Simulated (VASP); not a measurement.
Write the native input for VASP 6.6.1 that does the following.

```yaml
Task: work function
Functional: PBEsol
Potentials_or_basis: VASP PAW PBE potentials, release 64 (Rh_pv, Al)
Cutoff: 520 eV
k_mesh: 13 × 9 × 1
Occupations: gaussian, width 0.6 eV
Spin: no spin polarisation
Dipole_correction: yes
Further_INCAR_settings: ALGO = Normal; EDIFF = 1e-06
```

The structure of AlRh lies in POSCAR:

```
AlRh                                    
1.0
    2.9717100000      0.0000000000      0.0000000000
    0.0000000000      4.2026325400      0.0000000000
    0.0000000000      0.0000000000     20.3039406300
  Rh              Al            
     4     4
Direct
     0.0000000000000000    0.0000000000000000    0.3489390698593228
     0.0000000000000000    0.5000000000000000    0.4499289085551659
     0.0000000000000000    0.0000000000000000    0.5500710914448341
     0.0000000000000000    0.5000000000000000    0.6510609301406772
     0.5000000000000000    0.5000000000000000    0.3423424632167550
     0.5000000000000000    0.0000000000000000    0.4474261394145642
     0.5000000000000000    0.5000000000000000    0.5525738605854359
     0.5000000000000000    0.0000000000000000    0.6576575367832450
```

The cell was built by a generator and needn't be a form met in nature.

These files were run (other wordings do the same):

INCAR

```
SYSTEM = AlRh
  PREC = Accurate
  ENCUT = 520
  EDIFF = 1E-6
  ISMEAR = 0
  SIGMA = 0.6
  LREAL = .False.
  LASPH = .True.
  NELM = 80
  ALGO = Normal
  ISIF = 2
  LWAVE = .False.
  LCHARG = .True.
  LDIPOL = .True.
  IDIPOL = 3
  DIPOL = 0.5 0.5 0.500
  GGA = PS
  LVHAR = .True.
  LVACPOTAV = .True.
  KPAR = 2
```

KPOINTS

```
regular mesh
0
Gamma
  13 9 1
  0 0 0
```

Potentials or basis: VASP PAW PBE potentials, release 64 (Rh_pv, Al).

The run is started by

```bash
$ cat potpaw_PBE.64/Rh_pv/POTCAR potpaw_PBE.64/Al/POTCAR > POTCAR
$ mpirun -np 2 vasp_std > vasp.out
```

It gave:

```
Largest force                   : 0.062 eV/Å
Band gap on the k mesh          : none (metal or under the smearing width)
Work function of the upper face : 4.94 eV
Work function of the lower face : 4.94 eV
```

Caveat: the PAW data sets were made with another functional, which shifts forces and pressure a little.

It took 3.2 min on 2 MPI ranks on AMD EPYC 9R14 (Zen 4), with other jobs on the host, peak memory 0.5 GiB a rank.
